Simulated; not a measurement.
# BeBr2: how the settings move a single-point run

Question: which choices in the input matter for BeBr2? The cell is built on a prototype (2H-MoS2 type) and needn't be the phase found in nature.

Program: an electronic-structure code. Level of theory: reference: DFT, HSE06, plane waves, PAW. These are calculated values, not measurements.

3 further runs of the same task are left out: 3 that didn't finish.

## (1) The structure to begin with

The structure is hexagonal, space group P6_3/mmc (No. 194). The conventional cell has a = 3.430 Å, b = 3.430 Å, c = 12.887 Å, α = 90.00°, β = 90.00°, γ = 120.00°. Be (site symmetry -6m2) has 6 Br at 2.50 Å as nearest neighbours. Br (site symmetry 3m) has 3 Be at 2.50 Å as nearest neighbours.

Structure file:

```xyz
6
Lattice="3.4302 0.0000 0.0000 -1.7151 2.9706 0.0000 0.0000 0.0000 12.8866" Properties=species:S:1:pos:R:3 pbc="T T T"
Be    0.0000    1.9804    3.2217
Be    1.7151    0.9902    9.6650
Br    1.7151    0.9902    4.7520
Br    1.7151    0.9902    1.6913
Br    0.0000    1.9804   11.1953
Br    0.0000    1.9804    8.1346
```

## (2) Baseline

Input file input.yaml:

```yaml
crystal:
  lattice:
    - [3.430171782, 0.0, 0.0]
    - [-1.715085891, 2.9706159025, 0.0]
    - [0.0, 0.0, 12.8866321721]
  atoms:
    - { symbol: Be, position: [0.3333333333, 0.6666666667, 0.25] }
    - { symbol: Be, position: [0.6666666667, 0.3333333333, 0.75] }
    - { symbol: Br, position: [0.6666666667, 0.3333333333, 0.3687544865] }
    - { symbol: Br, position: [0.6666666667, 0.3333333333, 0.1312455135] }
    - { symbol: Br, position: [0.3333333333, 0.6666666667, 0.8687544865] }
    - { symbol: Br, position: [0.3333333333, 0.6666666667, 0.6312455135] }
kpoints:
  mp_grid: { grid: [6, 6, 2] }
hamiltonian:
  xc: hse06
scf:
  occupations: { method: fixed }
  n_extra_bands: 5
output:
  forces: true
  stress: true
  eigenvalues: true
```

Run with:

```sh
> dft run input.yaml --threads 4 --pin off --max-ram 4608MiB --backend cpu --events-out ev --progress --plain --runs-dir out
```

Standard output (excerpt; [...] marks lines left out):

```text
Warning: output.stress: scf.convergence.dr2_threshold = 1e-7 eV (the SCF's general default) is looser than the 6e-10 eV advised for a printed stress (1e-10 eV for each atom of the cell: 6). What an SCF threshold leaves in a stress goes as its square root, and in the free energy as the [...]
Warning: output.stress: scf.exx.energy_threshold = 1e-6 eV is looser than the 6e-8 eV advised for a stress under a hybrid functional (1e-8 eV for each atom of the cell: 6). Every SCF of the exchange loop can meet its threshold on dr2 while the loop round them stops early: no threshold on [...]
Warning: RAYON_NUM_THREADS=4 ignored (pool sized by the plan → 4); use --threads N
scf.n_extra_bands = 5 over 16 filled bands (N_el = 32.0): the run solves 21 bands
[...]
Pseudopotentials: kind: paw
Pseudopotential: Be, paw, valence charge 2, recommended cutoff 420 eV (normal), Be.paw
Pseudopotential: Br, paw, valence charge 7, recommended cutoff 420 eV (normal), Br.paw
Functional definition: HSE06
[...]
davidson cushion auto → on  (no smearing: the cushion is to keep the highest requested band from converging to the state above it; pin scf.eigensolver.cushion to override)
Crystal: 6 atoms, lattice volume = 131.311 Å³
Basis set: ecut = 420 eV, 2575 PW (Γ), exchange–correlation on 48×48×180 points (8 copies of the dense FFT grid, shifted against one another)
Bands: 21, of which v1, the nominal top of the filled ones, is band 16 counted from 1 (15 counted from 0)
Symmetry: 24 space group operations
Space group: P63/mmc (ITA 194), of the structure as read, at distance tolerance 5.1e-5 Å
k-points: 14 of 72
[...]
SCF 2 stopped early in 8 iterations: F = -11328.940636 eV  dr2 = 1.34e-7
[...]
hybrid outer 1: dexx = +1.060e-2 eV, tail = 2.61e-5 eV
[...]
Frozen-core exchange: fock
[...]
hybrid outer 2: dexx = +4.676e-7 eV, tail = 1.11e-8 eV, Δε = 3.45e-4 eV (about 6.03e-6 eV left of the loop's levels), ΔF = 3.04e-3 eV/Å (tail 1.10e-3)
[...]
Frozen-core exchange: fock
[...]
SCF iter   2: F=-11328.941613 eV  HF=-11328.941613 eV  |F-HF|=3.82e-11  |Δ(HF+E_count)|=  2.31e-10  Δρ=2.43e-7  dr2=5.68e-11  ethr=3.23e-12  ⟨swp⟩=3.6  Hψ=965  notcnv=0
[...]
hybrid outer 3: dexx = +1.812e-10 eV, tail = 1.27e-10 eV, Δε = 1.34e-5 eV (about 1.26e-6 eV left of the loop's levels), ΔF = 2.95e-5 eV/Å (tail 2.83e-5)
hybrid SCF converged: 3 outer / 14 inner (+3 warm-up), last move |dexx| = 1.81e-10 eV, tail = 1.27e-10 eV
Stability not checked: this state was not tested for a lower state beside it, because the functional holds exact exchange (a hybrid, or Hartree-Fock), whose exchange loop this test does not read (fock_operator; see scf.lower_state_search)
Free energy (F): -11328.941613 eV
Frozen-core exchange: fock
[...]
E sigma→0 (E₀):  -11328.941613 eV
Fermi energy:    3.525645 eV
[...]
--- Forces (eV/Å), atoms counted from 1 ---
  atom   1  Be     0.00000000    -0.00000000     0.00000000
  atom   2  Be    -0.00000000     0.00000000     0.00000000
  atom   3  Br    -0.00000000     0.00000000    -0.20590502
  atom   4  Br    -0.00000000     0.00000000     0.20590502
  atom   5  Br    -0.00000000    -0.00000000    -0.20590502
  atom   6  Br    -0.00000000    -0.00000000     0.20590502
[...]
--- Stress (GPa, compression-positive) ---
        0.112831       0.000000       0.000000
        0.000000       0.112831       0.000000
        0.000000       0.000000       0.176904
  P = ⅓ Tr σ = 0.1342 GPa (1.342 kbar)
--- Band table (eV; the first three rows and the last of 14) ---
  k-point 0: bands = ["-13.3282", "-13.1926", "-12.4972", "-12.3064", "-2.4555", "-1.5689", "0.7339", "2.2901", "2.6150", "2.6150", "2.6775", "2.6775", "3.4440", "3.4440", "3.5256", "3.5256", "7.9009", "8.8645", "10.1267", "10.6331", "10.7229"]
[...]
```

Wall time 35 s (4 threads of an Arm CPU, shared host); peak memory 1.8 GiB.

## (3) Changing settings: occupations.method cold, occupations.width 0.001

input.yaml: that of step 2 with these lines changed.

```diff
@@ -17,3 +17,3 @@
 scf:
-  occupations: { method: fixed }
+  occupations: { method: cold, width: 0.001 }
   n_extra_bands: 5
```

Run with:

```sh
> dft run input.yaml --threads 4 --pin off --max-ram 4608MiB --backend cpu --events-out ev --progress --plain --runs-dir out
```

Standard output (excerpt; [...] marks lines left out):

```text
Warning: output.stress: scf.convergence.dr2_threshold = 1e-7 eV (the SCF's general default) is looser than the 6e-10 eV advised for a printed stress (1e-10 eV for each atom of the cell: 6). What an SCF threshold leaves in a stress goes as its square root, and in the free energy as the [...]
Warning: output.stress: scf.exx.energy_threshold = 1e-6 eV is looser than the 6e-8 eV advised for a stress under a hybrid functional (1e-8 eV for each atom of the cell: 6). Every SCF of the exchange loop can meet its threshold on dr2 while the loop round them stops early: no threshold on [...]
Warning: RAYON_NUM_THREADS=4 ignored (pool sized by the plan → 4); use --threads N
scf.n_extra_bands = 5 over 16 filled bands (N_el = 32.0): the run solves 21 bands
[...]
Pseudopotentials: kind: paw
Pseudopotential: Be, paw, valence charge 2, recommended cutoff 420 eV (normal), Be.paw
Pseudopotential: Br, paw, valence charge 7, recommended cutoff 420 eV (normal), Br.paw
Functional definition: HSE06
[...]
Crystal: 6 atoms, lattice volume = 131.311 Å³
Basis set: ecut = 420 eV, 2575 PW (Γ), exchange–correlation on 48×48×180 points (8 copies of the dense FFT grid, shifted against one another)
[...]
Free energy (F): -11328.941613 eV
Frozen-core exchange: fock
[...]
E sigma→0 (E₀):  -11328.941613 eV
Fermi energy:    5.455735 eV
Step filling:    the computed levels leave a gap of 3.8588 eV = 3858.8 smearing widths at the electron count; against every level under it full and every level over it empty, smearing changes F+E_penalty+E_count by +0.00e0 meV and its σ→0 estimate by +0.00e0 meV
[...]
--- Forces (eV/Å), atoms counted from 1 ---
  atom   1  Be     0.00000000    -0.00000000     0.00000000
  atom   2  Be     0.00000000     0.00000000     0.00000000
  atom   3  Br    -0.00000000     0.00000000    -0.20590390
  atom   4  Br     0.00000000     0.00000000     0.20590390
  atom   5  Br    -0.00000000    -0.00000000    -0.20590390
  atom   6  Br    -0.00000000    -0.00000000     0.20590390
[...]
--- Stress (GPa, compression-positive) ---
        0.112861       0.000000       0.000000
        0.000000       0.112861       0.000000
        0.000000       0.000000       0.176943
  P = ⅓ Tr σ = 0.1342 GPa (1.342 kbar)
--- Band table (eV; the first three rows and the last of 14) ---
  k-point 0: bands = ["-13.3282", "-13.1926", "-12.4972", "-12.3064", "-2.4555", "-1.5689", "0.7339", "2.2901", "2.6150", "2.6150", "2.6775", "2.6775", "3.4440", "3.4440", "3.5256", "3.5256", "7.9009", "8.8645", "10.1267", "10.6331", "10.7229"]
[...]
```

It took 36 s on 4 threads of an Arm CPU, shared host; peak memory 1.8 GiB.

The changed input (smearing) leaves the energy the same to the digits printed.

## (4) Variant: dispersion d3bj

input.yaml: that of step 2 with these lines changed.

```diff
@@ -16,2 +16,3 @@
   xc: hse06
+  dispersion: d3bj
 scf:
```

Run with:

```sh
> dft run input.yaml --threads 4 --pin off --max-ram 4608MiB --backend cpu --events-out ev --progress --plain --runs-dir out
```

Standard output (excerpt; [...] marks lines left out):

```text
Warning: output.stress: scf.convergence.dr2_threshold = 1e-7 eV (the SCF's general default) is looser than the 6e-10 eV advised for a printed stress (1e-10 eV for each atom of the cell: 6). What an SCF threshold leaves in a stress goes as its square root, and in the free energy as the [...]
Warning: output.stress: scf.exx.energy_threshold = 1e-6 eV is looser than the 6e-8 eV advised for a stress under a hybrid functional (1e-8 eV for each atom of the cell: 6). Every SCF of the exchange loop can meet its threshold on dr2 while the loop round them stops early: no threshold on [...]
Warning: RAYON_NUM_THREADS=4 ignored (pool sized by the plan → 4); use --threads N
scf.n_extra_bands = 5 over 16 filled bands (N_el = 32.0): the run solves 21 bands
[...]
Pseudopotentials: kind: paw
Pseudopotential: Be, paw, valence charge 2, recommended cutoff 420 eV (normal), Be.paw
Pseudopotential: Br, paw, valence charge 7, recommended cutoff 420 eV (normal), Br.paw
Functional definition: HSE06
[...]
davidson cushion auto → on  (no smearing: the cushion is to keep the highest requested band from converging to the state above it; pin scf.eigensolver.cushion to override)
[...]
hybrid SCF converged: 3 outer / 14 inner (+3 warm-up), last move |dexx| = 1.81e-10 eV, tail = 1.27e-10 eV
Stability not checked: this state was not tested for a lower state beside it, because the functional holds exact exchange (a hybrid, or Hartree-Fock), whose exchange loop this test does not read (fock_operator; see scf.lower_state_search)
Free energy (F): -11330.620680 eV
Frozen-core exchange: fock
[...]
E sigma→0 (E₀):  -11330.620680 eV
Fermi energy:    3.525645 eV
[...]
--- Forces (eV/Å), atoms counted from 1 ---
  atom   1  Be     0.00000000    -0.00000000     0.00000000
  atom   2  Be    -0.00000000     0.00000000     0.00000000
  atom   3  Br     0.00000000     0.00000000    -0.20966444
  atom   4  Br    -0.00000000     0.00000000     0.20966444
  atom   5  Br     0.00000000    -0.00000000    -0.20966444
  atom   6  Br    -0.00000000    -0.00000000     0.20966444
[...]
--- Stress (GPa, compression-positive) ---
       -1.931464       0.000000       0.000000
        0.000000      -1.931464       0.000000
        0.000000       0.000000      -1.841898
  P = ⅓ Tr σ = -1.9016 GPa (-19.016 kbar)
--- Band table (eV; the first three rows and the last of 14) ---
  k-point 0: bands = ["-13.3282", "-13.1926", "-12.4972", "-12.3064", "-2.4555", "-1.5689", "0.7339", "2.2901", "2.6150", "2.6150", "2.6775", "2.6775", "3.4440", "3.4440", "3.5256", "3.5256", "7.9009", "8.8645", "10.1267", "10.6331", "10.7229"]
[...]
```

It took 36 s on 4 threads of an Arm CPU, shared host; peak memory 1.8 GiB.

The energy moves by -279.8 meV/atom, nearly all of it the dispersion term itself (-279.8 meV/atom); that offset belongs to the model and is no gain or loss of stability; the pressure goes from 0.1 to -1.9 GPa.

## (5) Side by side

```tsv
run	ending	energy change	pressure (GPa)	gap (eV)	force (eV/Å)	cycles	time
reference	converged	0	0.1	3.86	0.21	17	35 s
1: occupations.method cold, occupations.width 0.001	converged	0.0 meV/atom (σ→0)	0.1	3.86	0.21	17	36 s
2: dispersion d3bj	converged	-279.8 meV/atom (offset of the dispersion model)	-1.9	3.86	0.21	17	36 s
```

Residual by cycle in the longest SCF loop of each run; runs are numbered as in the table. The quantity is the density residual dr2, in eV.

```tsv
cycle	reference	run 1	run 2
1	0.0556	0.0543	0.0556
2	0.0184	0.0179	0.0184
3	0.00272	0.00262	0.00272
4	0.0014	0.00133	0.0014
5	1.4e-4	1.3e-4	1.4e-4
6	1.1e-5	1.0e-5	1.1e-5
7	8.0e-6	7.7e-6	8.0e-6
8	1.3e-7	1.5e-7	1.3e-7
```

What this shows: «occupations.method cold, occupations.width 0.001» leaves the energy as it was. The pressure spans -1.9 to 0.1 GPa over the reference and the converged variants.
